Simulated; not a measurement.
# Ta₃N₅: ¹⁴N nuclear quadrupole resonance

Cell: a refined structure from the COD, ions relaxed with PBE at fixed cell.

```cif
data_Ta3N5
_symmetry_space_group_name_H-M 'Cmcm'
_symmetry_Int_Tables_number 63
_cell_length_a 3.8862
_cell_length_b 10.2118
_cell_length_c 10.2624
_cell_angle_alpha 90.000
_cell_angle_beta 90.000
_cell_angle_gamma 90.000
loop_
_atom_site_label
_atom_site_type_symbol
_atom_site_symmetry_multiplicity
_atom_site_Wyckoff_symbol
_atom_site_fract_x
_atom_site_fract_y
_atom_site_fract_z
Ta1 Ta 4 c 0.5000 0.6983 0.2500
Ta3 Ta 8 f 0.5000 0.6337 0.5597
N7 N 4 c 0.5000 0.2637 0.2500
N9 N 8 f 0.5000 0.5470 0.1200
N13 N 8 f 0.5000 0.8095 0.0734
```

One atom of each set is listed; the run and its k-mesh use a cell of 16 atoms with edges of 5.46, 5.46, 10.26 Å.

The numbers come from a DFT calculation (r2SCAN, plane waves and PAW (field gradients read without the response of the frozen cores, which leaves them typically 4 to 6 % off), scalar-relativistic, 500 eV cutoff, Γ-centred 8×8×3 k-points, Fermi–Dirac smearing 0.02 eV).

¹⁴N: I = 1, Q = 20.44 mb (year-2017 value). Static lattice, zero field.

(1) At which frequencies do the ¹⁴N NQR lines lie?

## Answers

(1) For I = 1 the lines are ν± = (3/4)|C_Q|(1 ± η/3) and ν₀ = |C_Q|η/2.

```json
{"site": "N7", "atoms": "2", "V_zz (10²¹ V/m²)": "0.72", "C_Q (MHz)": "0.357", "η": "0.23", "line frequencies (MHz)": "0.0418, 0.247, 0.289"}
{"site": "N9", "atoms": "4", "V_zz (10²¹ V/m²)": "-2.45", "C_Q (MHz)": "-1.21", "η": "0.81", "line frequencies (MHz)": "0.490, 0.662, 1.15"}
{"site": "N13", "atoms": "4", "V_zz (10²¹ V/m²)": "0.64", "C_Q (MHz)": "0.317", "η": "0.06", "line frequencies (MHz)": "0.00918, 0.233, 0.242"}
```

Without spin–orbit coupling the gradients at and beside Ta can be off by some per cent, at some sites by more.

Timing: the run behind this (16 atoms in its input) took 88 s of wall time on one thread of Intel Xeon Platinum 8259CL (Skylake/Cascade Lake), with a peak memory of 1.3 GiB. The command was `dft run input.yaml --threads 1 --pin off --max-ram 3072MiB --backend cpu --events-out ev --progress --plain --runs-dir out`. The host was shared, so the time is rough. The program was a development build.
